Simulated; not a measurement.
Level of theory: DFT PBE, scalar-relativistic, plane waves, PAW. All cells share a 420 eV cutoff and Γ-centred k meshes spaced at most about 0.3 Å⁻¹ (about 0.25 or finer for metals, 2π included). No spin polarisation.

All energies are static (0 K, no zero-point motion).

Two relaxed structures of ZnBi₂O₂:

A.

```xyz
10
Lattice="-3.8105 3.8105 4.1807 3.8105 -3.8105 4.1807 3.8105 3.8105 -4.1807" Properties=species:S:1:pos:R:3 pbc="T T T"
Zn    0.0000    3.8105    2.0903
Zn    0.0000    0.0000    0.0000
Bi    3.8105    1.9053    1.0452
Bi    1.9053    3.8105   -1.0452
Bi    0.0000    1.9053    5.2258
Bi    1.9053    0.0000    3.1355
O     0.0000    0.0000    1.7681
O     0.0000    3.8105    3.8584
O     0.0000    3.8105    0.3222
O     0.0000    0.0000    6.5932
```

B.

```xyz
10
Lattice="-3.4304 6.0482 2.9366 3.4304 -6.0482 2.9366 3.4304 6.0482 -2.9366" Properties=species:S:1:pos:R:3 pbc="T T T"
Zn    0.0000    0.0000    4.4049
Zn    0.0000    0.0000    1.4683
Bi    2.6655    2.8557    2.9366
Bi    4.1954    2.8557    0.0000
Bi   -0.7650    3.1925    2.9366
Bi    0.7650    3.1925    0.0000
O     2.5779    4.9894    2.9366
O     0.8526    1.0588    0.0000
O     0.8526   -1.0588    2.9366
O     2.5779    7.1071    0.0000
```

Question: Which would you expect to be lower, and how large is the difference?

Answer: B is lower, by 126 meV/atom. A has space group I4_1/amd (No. 141), 24.3 Å³/atom and no gap on its mesh; B has space group Ibam (No. 72), 24.4 Å³/atom and no gap. Counting O atoms around Bi and Zn (those within 1.25 times the shortest such distance or 1.15 times the sum of covalent radii, 1.27 where that leaves under three), A has Zn 2, Bi 2 and B has Zn 4, Bi 1. In A, Zn has 2 O at 1.77 Å; Bi is surrounded by 2 O at 2.35 Å; O is surrounded by 1 Zn at 1.77 Å and 2 Bi at 2.35 Å. In B, Zn has 4 O at 2.00 Å; Bi is surrounded by 1 O at 2.14 Å; O is surrounded by 2 Zn at 2.00 Å and 1 Bi at 2.14 Å. Both come from invented guesses.

These runs have no spin–orbit coupling, which can matter for Bi. Cells relaxed within their symmetry can be saddle points.
